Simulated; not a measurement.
## Forms of BeS4: one energy to predict

The calculation used DFT PBE, scalar-relativistic, plane waves, PAW. All cells share a 420 eV cutoff and Γ-centred k meshes spaced at most about 0.3 Å⁻¹ (about 0.25 or finer for metals, 2π included). No spin polarisation.

These are static total energies at zero pressure. Rows are sorted by volume; energies count from the lowest form computed. Coordination counts S atoms around Be (those within 1.25 times the shortest such distance or 1.15 times the sum of covalent radii, 1.27 where that leaves under three; the shortest distance is added where it exceeds 1.18 times the sum of covalent radii). The table shows 5 of 7 forms computed.

| row | form | source | atoms | coordination | V (Å³/atom) | gap on mesh (eV) | ΔE (meV/atom) |
| --- | --- | --- | --- | --- | --- | --- | --- |
| 1 | I4/mmm | invented | 5 | Be 6 | 15.0 | 0 | 204 |
| 2 | Im-3m | invented | 5 | Be 8 from 2.4 Å | 16.7 | 0 | 378 |
| 3 | C2/m | invented | 5 | Be 2 | 21.9 | 0 | 32 |
| 4 | P6/mmm | invented | 5 | Be 12 from 3.3 Å | 22.1 | 0 | ? |
| 5 | Cmmm | invented | 5 | Be 4 | 28.0 | 0 | 0 |

The cell of row 4:

```
Be S
1.0
     5.09581    0.00000    0.00000
    -2.54791    4.41310    0.00000
     0.00000    0.00000    4.90527
Be S
1 4
Cartesian
  0.0000 0.0000 0.0000
  0.0000 2.9421 3.4123
  0.0000 2.9421 1.4930
  2.5479 1.4710 1.4930
  2.5479 1.4710 3.4123
```

Q: How far above the lowest form does the open row lie?

A: 0.54 eV/atom, which puts it above row 2, the highest in the table. Counting S atoms around Be, row 4 has Be 12 from 3.3 Å and the lowest form (row 5) has Be 4. Row 4 and the lowest form (row 5) both hold S–S pairs.

An observed structure of this formula, if there is one, may be missing.

Weakly bound directions are ill-defined at this level, which has no dispersion term (Cmmm, C2/m, P6/mmm), and this can change margins and order among such cells. Cells relaxed within their symmetry can be saddle points. Some candidate types were left out of the draw beforehand, so a known form may be missing.

The P6/mmm form pays mainly for poor Be–S bonding. Be is small and normally favours four sulfur neighbours, using its 2s and 2p orbitals in short, polar covalent bonds. Twelve neighbours starting at 3.3 Å lie far beyond bonding range, so the high count reflects an oversized cage, not strong coordination. The S–S pairs survive, but they cannot make up for the lost Be–S bonding. Density is not the deciding factor: C2/m has almost the same volume per atom yet lies only 32 meV/atom above the lowest form. The crowded six- and eight-neighbour cells are also unfavourable, probably because they stretch the Be–S contacts and disrupt S–S bonding.

The absence of a gap in every row is unexpected for a beryllium polysulfide, where closed-shell sulfur chains should give a semiconductor. The small, symmetric cells probably prevent such chains from forming. The energies rank these forms only against each other and do not show that any would resist decomposition into BeS and sulfur.
